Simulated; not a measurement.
Elements on the sites of an ideal fcc lattice, at a guessed lattice constant:

```
Cu Ir Au
1.0
    -5.73195    3.82130    1.91065
     5.73195    3.82130   -1.91065
    -1.91065   -3.82130   -5.73195
Cu Ir Au
10 6 4
Direct
  0.15000 0.05000 0.70000
  0.25000 0.75000 0.50000
  0.70000 0.90000 0.60000
  0.40000 0.80000 0.20000
  0.00000 0.00000 0.00000
  0.75000 0.25000 0.50000
  0.80000 0.60000 0.40000
  0.85000 0.95000 0.30000
  0.90000 0.30000 0.20000
  0.95000 0.65000 0.10000
  0.10000 0.70000 0.80000
  0.55000 0.85000 0.90000
  0.60000 0.20000 0.80000
  0.65000 0.55000 0.70000
  0.30000 0.10000 0.40000
  0.50000 0.50000 0.00000
  0.05000 0.35000 0.90000
  0.20000 0.40000 0.60000
  0.35000 0.45000 0.30000
  0.45000 0.15000 0.10000
```

Cell and atoms were relaxed without symmetry on coarser meshes and computed once more. Method: DFT PBE, scalar-relativistic, plane waves, PAW.

Cutoff 420 eV; k points 6×6×6 on the computed 20-atom cell (Γ-centred); Gaussian smearing, width 0.10 eV; no spin polarisation.

The relaxation ran on 2×2×2 (shifted) and then 4×4×4 k points with a smearing of 0.1 eV, from sites shaken by 0.02 Å.

Task: What does the relaxation give?

Result: A volume of 14.12 Å³/atom and no gap on the mesh. It lies 0.15 eV/atom above the elements' standard states (static lattices, no corrections for gases). The atoms leave their sites by 0.10 Å (root mean square) and 0.15 Å at most, and the cell stretches by up to 0.9 % at fixed volume.

```xyz
20
Lattice="-5.7068 3.8395 1.9521 5.7251 3.8478 -1.9137 -1.9094 -3.8767 -5.8024" Properties=species:S:1:pos:R:3 pbc="T T T"
Cu   -1.8630   -2.0002   -3.8167
Cu    1.9808    1.8963   -3.8624
Cu   -0.0022    3.8508   -3.8487
Cu    1.8980    3.8879   -1.8931
Cu    5.6709    3.8147   -1.9730
Cu   -3.8060    1.8291   -1.9327
Cu   -1.8805    3.9234   -1.8881
Cu    0.0107    5.7436   -1.8649
Cu   -3.7838    3.7971    0.0440
Cu   -1.9410    5.8017   -0.0297
Ir    2.0510   -0.0374   -5.7459
Ir   -0.0337    1.9572   -5.7100
Ir   -3.7697   -0.1339   -3.8323
Ir   -1.9787    1.9185   -3.9251
Ir   -1.9936   -0.0417   -1.9771
Ir   -0.0347    3.9678    0.0334
Au   -0.0174   -2.0210   -5.8228
Au    0.1107   -0.0988   -3.7991
Au    0.0186    2.0091   -1.9991
Au   -1.9492    1.8937   -0.0098
```

Spin-orbit coupling is left out, which matters for the bands of heavy elements.

Cost: 2 runs of about 14 core-minutes in all (earlier runs that led there not counted), on Intel Xeon 6975P-C (Granite Rapids) (shared hosts).